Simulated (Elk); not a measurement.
Band table of a virtual crystal with nuclear charges 27.25, 22.00

```
cell (Å)
  2.8244 0.0000 0.0000
  0.0000 2.8244 0.0000
  0.0000 0.0000 2.8244
atom  nuclear charge  fractional position
  1  27.25  0.0000 0.0000 0.0000
  2  22.00  0.5000 0.5000 0.5000
```

The cell is a prototype at a set volume, not relaxed; it needn't be the stable phase.

All numbers are PBE results (scalar-relativistic) from Elk 11.2.3 (with local patches), with a Γ-centred 12×12×12 k mesh, Fermi–Dirac smearing of 0.054 eV, R·Kmax = 7.5, lmax = 8, sphere radii Z=27.25 2.20, Ti 2.20 bohr, spin-polarised from start moments Co1 up. Methods: all-electron APW+lo with Dirac cores.

This run: nuclear charges 27.25 and 22.

Fractional nuclear charges stand for the mean of neighbouring elements (virtual-crystal approximation).

The start moments died away, and the runs ended non-magnetic. Elk's basis wasn't converged run by run.

Path points, in fractions of the reciprocal vectors: Γ (0.000, 0.000, 0.000), X (0.000, 0.500, 0.000), M (0.500, 0.500, 0.000), R (0.500, 0.500, 0.500). The distance column jumps between branches of the path. Levels in eV from the Fermi level; bands 8 to 19, counted from the lowest band of the run. The gap is zero.

```
# k(1/Å) point b8 b9 b10 b11 b12 b13 b14 b15 b16 b17 b18 b19
0.000 Γ -8.43 -4.80 -4.80 -1.96 -1.96 -1.96 0.82 0.82 3.32 3.32 3.32 10.26
0.222 - -8.20 -4.69 -4.68 -1.96 -1.96 -1.91 0.70 0.88 2.98 2.98 3.27 9.30
0.445 - -7.54 -4.39 -4.36 -2.00 -2.00 -1.80 0.32 0.97 2.21 2.21 3.12 7.42
0.667 - -6.54 -4.01 -3.93 -2.03 -2.03 -1.65 -0.24 0.89 1.44 1.44 2.93 5.78
0.890 - -5.39 -3.90 -3.41 -2.04 -2.04 -1.52 -0.84 0.43 0.88 0.88 2.74 4.96
1.112 X -4.53 -4.20 -3.13 -2.04 -2.04 -1.46 -1.15 0.10 0.67 0.67 2.68 4.78
1.335 - -4.52 -4.14 -3.12 -2.15 -2.14 -1.73 -0.74 -0.12 1.02 1.02 2.74 4.77
1.557 - -4.64 -4.14 -2.88 -2.44 -2.25 -1.86 -0.34 0.00 1.44 1.72 2.86 4.68
1.780 - -4.96 -4.32 -2.77 -2.71 -2.20 -0.96 -0.43 0.76 1.55 2.41 2.98 4.45
2.002 - -5.25 -4.49 -3.03 -3.01 -1.34 -0.42 0.17 1.23 1.30 2.91 3.07 4.04
2.225 M -5.36 -4.56 -3.12 -3.12 -0.89 -0.28 0.86 0.86 1.40 3.11 3.11 3.78
2.487 - -5.23 -4.46 -3.04 -2.92 -1.42 -0.79 0.49 0.99 1.33 2.81 3.11 4.23
2.749 - -5.23 -4.20 -2.83 -2.41 -2.41 -1.85 0.32 0.93 1.03 2.16 3.12 5.40
3.011 - -6.05 -4.04 -3.37 -2.53 -2.23 -1.84 0.48 0.77 0.96 1.69 3.16 6.89
3.273 - -7.23 -4.30 -4.14 -2.24 -2.09 -1.67 0.53 0.89 1.70 1.97 3.22 8.42
3.535 - -8.11 -4.65 -4.63 -2.03 -1.98 -1.85 0.72 0.83 2.83 2.83 3.29 9.71
3.798 Γ -8.43 -4.80 -4.80 -1.96 -1.96 -1.96 0.82 0.82 3.32 3.32 3.32 10.26
4.073 - -8.08 -4.62 -4.62 -2.02 -2.02 -1.82 0.78 0.78 2.62 3.11 3.11 10.12
4.348 - -7.11 -4.15 -4.15 -2.24 -2.24 -1.71 0.74 0.74 1.55 2.56 2.56 9.78
4.623 - -5.74 -3.54 -3.54 -2.58 -2.58 -2.34 0.83 0.83 1.74 1.94 1.94 9.41
4.899 - -4.29 -3.17 -3.03 -3.03 -2.87 -2.87 0.52 0.52 2.00 2.00 3.13 9.17
5.174 - -3.59 -3.10 -3.10 -3.08 -2.66 -2.66 -0.15 -0.15 2.76 2.76 5.15 9.15
5.449 - -3.36 -3.07 -3.07 -2.62 -2.62 -2.60 -0.66 -0.66 3.55 3.55 7.59 8.93
5.724 R -2.98 -2.98 -2.98 -2.69 -2.69 -2.69 -0.84 -0.84 3.89 3.89 8.34 9.75
5.986 - -3.27 -3.24 -2.99 -2.82 -2.61 -2.33 -0.77 -0.62 3.45 3.71 8.17 8.22
6.249 - -3.74 -3.48 -3.04 -2.99 -2.59 -1.90 -0.61 -0.15 2.49 3.28 6.37 6.55
6.511 - -4.12 -3.65 -3.18 -2.92 -2.55 -1.76 -0.43 0.29 1.39 2.91 4.60 5.47
6.773 - -4.35 -3.85 -3.20 -2.72 -2.30 -1.90 -0.26 0.32 0.56 2.82 2.95 4.92
7.035 - -4.49 -4.09 -3.15 -2.36 -2.02 -1.81 -0.63 -0.10 0.66 1.50 2.74 4.77
7.297 X -4.53 -4.20 -3.13 -2.04 -2.04 -1.46 -1.15 0.10 0.67 0.67 2.68 4.78
8.870 R -2.98 -2.98 -2.98 -2.69 -2.69 -2.69 -0.84 -0.84 3.89 3.89 8.34 9.75
9.148 - -3.29 -3.18 -3.14 -3.14 -2.21 -2.21 -0.85 -0.60 3.28 3.87 8.18 8.18
9.426 - -4.31 -3.72 -3.20 -3.20 -1.26 -1.26 -0.87 -0.36 2.28 3.83 6.10 6.10
9.705 - -5.08 -4.31 -3.15 -3.15 -0.88 -0.29 -0.03 -0.03 1.61 3.79 4.20 4.20
9.983 M -5.36 -4.56 -3.12 -3.12 -0.89 -0.28 0.86 0.86 1.40 3.11 3.11 3.78
```

The Elk run behind this (2 atoms in its input) took 8.3 min (wall time) on one thread of Arm Neoverse N1. Command: `OMP_NUM_THREADS=1 elk`. The host was shared with other jobs.
